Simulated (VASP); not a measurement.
Here is a VASP 6.6.1 calculation.

File INCAR:

```
SYSTEM = Rh
PREC = Accurate
ENCUT = 700
EDIFF = 1E-6
ISMEAR = 1
SIGMA = 0.1
LREAL = .FALSE.
LASPH = .TRUE.
NELM = 120
ALGO = Fast
ISIF = 3
LWAVE = .FALSE.
LCHARG = .FALSE.
GGA = PE
IBRION = 2
NSW = 90
EDIFFG = -0.01
LATTICE_CONSTRAINTS = .FALSE. .FALSE. .TRUE.
KPAR = 2
```

File KPOINTS:

```
regular mesh
0
G
  20 20 6
  0 0 0
```

Contents of POSCAR:

```
Rh
1.0
    2.7081765100      0.0000000000      0.0000000000
   -1.3540882600      2.3453496800      0.0000000000
    0.0000000000      0.0000000000     13.2672971800
Rh
6
Direct
    0.0000000000      0.0000000000      0.0000000000
    0.3333330000      0.6666670000      0.1666667200
    0.6666670000      0.3333330000      0.3333334400
    0.0000000000      0.0000000000      0.5000001500
    0.6666670000      0.3333330000      0.6666668700
    0.3333330000      0.6666670000      0.8333335900
```

Potentials or basis: VASP PAW PBE potentials, release 64 (Rh_pv).

The run is started by

```bash
$ cat potpaw_PBE.64/Rh_pv/POTCAR > POTCAR
$ mpirun -np 2 vasp_std > vasp.out
```

Q: What does it give for the relaxed cell?

A: a = 2.708 Å, b = 2.708 Å, c = 13.276 Å, α = 90.00°, β = 90.00°, γ = 120.00°.

Q: What does it give for the space group after relaxing (to 0.05 Å)?

A: P6_3/mmc (No. 194).

Q: What does it give for the relaxed volume?

A: 14.05 Å³/atom.

Forces in eV/Å, atoms in the order of the input:
```
Rh   0.000  0.000  0.000
Rh   0.000  0.000  0.005
Rh   0.000  0.000 -0.005
Rh   0.000  0.000  0.000
Rh   0.000  0.000  0.005
Rh   0.000  0.000 -0.005
```

Run time: the PBE cell relaxation behind this (6 atoms in its input) took 22 min of wall time on 2 MPI ranks of Intel Xeon Platinum 8375C (Ice Lake). The host was shared, so the time is rough.
